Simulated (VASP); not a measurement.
# MnS: single point with r2SCAN

The system is MnS.

```
Mn S
1.0
     4.30568    0.00000    0.00000
     0.00000    4.30568    0.00000
     0.00000    0.00000    5.36058
Mn S
2 2
Direct
  0.00000 0.50000 0.00000
  0.50000 0.00000 0.50000
  0.00000 0.00000 0.25000
  0.00000 0.00000 0.75000
```

Measurements of this composition are mostly on another form, of space group No. 225.

- Program: VASP 6.6.1
- Task: single point
- Functional: r2SCAN
- Potentials or basis: VASP PAW PBE potentials, release 64 (Mn_pv, S)
- Cutoff: 520 eV
- k mesh: 5 × 5 × 4
- Occupations: gaussian, width 0.05 eV
- Spin: no spin polarisation

| Quantity | Value |
| --- | --- |
| Pressure | -18.0 GPa |
| Band gap on the k mesh | none (metal or under the smearing width) |

Stress tensor (GPa, compression positive):
```
-22.02   0.00   0.00
  0.00 -22.02   0.00
  0.00   0.00  -9.81
```

Levels at points of the mesh, in eV from the Fermi level:
```tsv
k point	band 17	band 18	band 19	band 20	band 21	band 22
(0.00, 0.00, 0.00)	-0.71	-0.35	0.20	0.20	0.57	1.92
(0.00, 0.00, 0.50)	-0.53	-0.53	-0.11	-0.11	0.37	0.37
```

Run time: 72 s on 1 thread of Intel(R) Xeon(R) 6975P-C (Granite Rapids) (shared host), peak memory 0.21 GiB.

Caveat: so large a pressure means that the cell lies far from this level's equilibrium, or that cutoff or potentials fall short; the potentials were made for another functional, which shifts forces and pressure; the run has no spin polarisation; semilocal functionals often make such compounds metallic where correlation or magnetic order opens a gap, which also shifts bond lengths. With open d or f shells a metallic result of r2SCAN can be an artefact of self-interaction; +U or a hybrid may open a gap.
